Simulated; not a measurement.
## Calculated with an electronic-structure code: ScGa$_{2}$Pd$_{4}$, relaxation

Input:

```yaml
crystal:
  lattice:
    - [-3.2556, -0.033387, 3.21276]
    - [3.261527, 0.021576, 3.218688]
    - [0.054963, 6.288821, -0.01181]
  atoms:
    - { symbol: Pd, position: [0.0081, 0.494276, 0.260197], spin: 1.0 }
    - { symbol: Pd, position: [0.482057, 0.020089, 0.759931], spin: 1.0 }
    - { symbol: Pd, position: [0.020041, 0.527923, 0.748111], spin: 1.0 }
    - { symbol: Pd, position: [0.506389, 0.047464, 0.241868], spin: 1.0 }
    - { symbol: Sc, position: [0.508769, 0.491283, 0.019208] }
    - { symbol: Ga, position: [0.986451, 0.007437, 0.001221] }
    - { symbol: Ga, position: [0.470708, 0.513541, 0.508486] }
kpoints:
  mp_grid: { grid: [4, 4, 3], shift: [0.5, 0.5, 0.0] }
magnetization:
  spin_polarized: true
scf:
  occupations: { method: fermi_dirac }
  lower_state_search: "off"
hamiltonian:
  pseudopotentials: { kind: paw }
  xc: r2scan
basis:
  ecutwfc: 500
  fft_grid_basis: typed
relax:
  max_steps: 80
output:
  forces: true
  stress: true
  eigenvalues: true
  populations: true
  elf: true
  write_potential: true
  volumetric_format: npy
  dos:
    e_range: [-12, 8]
    de: 0.05
    projected: { site_lists: { Ga: [Ga], Pd: [Pd], Sc: [Sc] } }
  bader: false
checkpoint:
  read: saved_state
```

Run with:

```bash
dft run input.yaml --threads 2 --pin off --max-ram 4096MiB --backend cpu --events-out ev --progress --plain --runs-dir out
```

Origin of the cell: a cell with a point defect, so it need not be a known compound.

The smearing width isn't typed, so it takes its default of 0.1 eV.

The saved state is a converged single point of the same cell.

Steps:

```tsv
step	ΔF (meV/atom)	max force component (eV/Å)	SCF iterations	step was
1	0.0	0.896	13	accepted
2	-28.7	0.319	10	accepted
3	-39.0	0.019	12	accepted
4	-39.0	0.002	13	accepted
```

Step 1, with forces in eV/Å:

```xyz
7
Lattice="-3.256 -0.033 3.213 3.262 0.022 3.219 0.055 6.289 -0.012" Properties=species:S:1:pos:R:3:forces:R:3 pbc="T T T" step=1
Pd    1.600    1.647    1.614    0.162    0.206   -0.052
Pd   -1.462    4.763    1.604   -0.184   -0.281   -0.156
Pd    1.698    4.715    1.755    0.246    0.074   -0.292
Pd   -1.481    1.505    1.777   -0.532    0.820   -0.651
Sc   -0.053    0.114    3.216    0.896   -0.888    0.610
Ga   -3.187   -0.025    3.193   -0.216   -0.081    0.157
Ga    0.170    3.193    3.159   -0.372    0.149    0.383
```

Step 2, with forces in eV/Å:

```xyz
7
Lattice="-3.256 -0.033 3.213 3.262 0.022 3.219 0.055 6.289 -0.012" Properties=species:S:1:pos:R:3:forces:R:3 pbc="T T T" step=2
Pd    1.644    1.706    1.609    0.070   -0.075   -0.025
Pd   -1.529    4.699    1.606   -0.062   -0.083   -0.029
Pd    1.744    4.695    1.693    0.136    0.044   -0.174
Pd   -1.504    1.569    1.775   -0.258    0.263   -0.319
Sc    0.034    0.033    3.215    0.232    0.032    0.300
Ga   -3.231   -0.028    3.237    0.040    0.041    0.020
Ga    0.128    3.238    3.182   -0.158   -0.222    0.226
```

Step 3, with forces in eV/Å:

```xyz
7
Lattice="-3.256 -0.033 3.213 3.262 0.022 3.219 0.055 6.289 -0.012" Properties=species:S:1:pos:R:3:forces:R:3 pbc="T T T" step=3
Pd    1.686    1.676    1.635    0.000    0.000    0.013
Pd   -1.519    4.680    1.627    0.002    0.001    0.013
Pd    1.740    4.706    1.646    0.006   -0.001   -0.016
Pd   -1.570    1.645    1.657   -0.003    0.003   -0.019
Sc    0.060    0.031    3.254    0.000    0.002    0.002
Ga   -3.203   -0.002    3.251    0.005    0.006    0.001
Ga    0.091    3.177    3.248   -0.010   -0.011    0.005
```

Step 4, with forces in eV/Å:

```xyz
7
Lattice="-3.256 -0.033 3.213 3.262 0.022 3.219 0.055 6.289 -0.012" Properties=species:S:1:pos:R:3:forces:R:3 pbc="T T T" step=4
Pd    1.696    1.675    1.651    0.001   -0.001    0.001
Pd   -1.528    4.680    1.641   -0.001    0.000    0.001
Pd    1.733    4.706    1.633   -0.001    0.000   -0.001
Pd   -1.561    1.646    1.638    0.001    0.000   -0.002
Sc    0.059    0.030    3.255    0.000    0.000    0.000
Ga   -3.200    0.002    3.252    0.000    0.000    0.000
Ga    0.087    3.174    3.249    0.000   -0.001    0.000
```

- Free energy lowered by: 39.0 meV/atom
- Final pressure: -13.45 GPa
- Relaxation steps listed: 4

Caveats: a starting moment was lost; no moments, though an odd count or open d shells may carry them; the SCF threshold is looser than advised for a stress; the k mesh is coarse if the cell is a metal.

It ran for 290 s of wall time on 2 CPU thread(s) of a shared host, from a saved density.
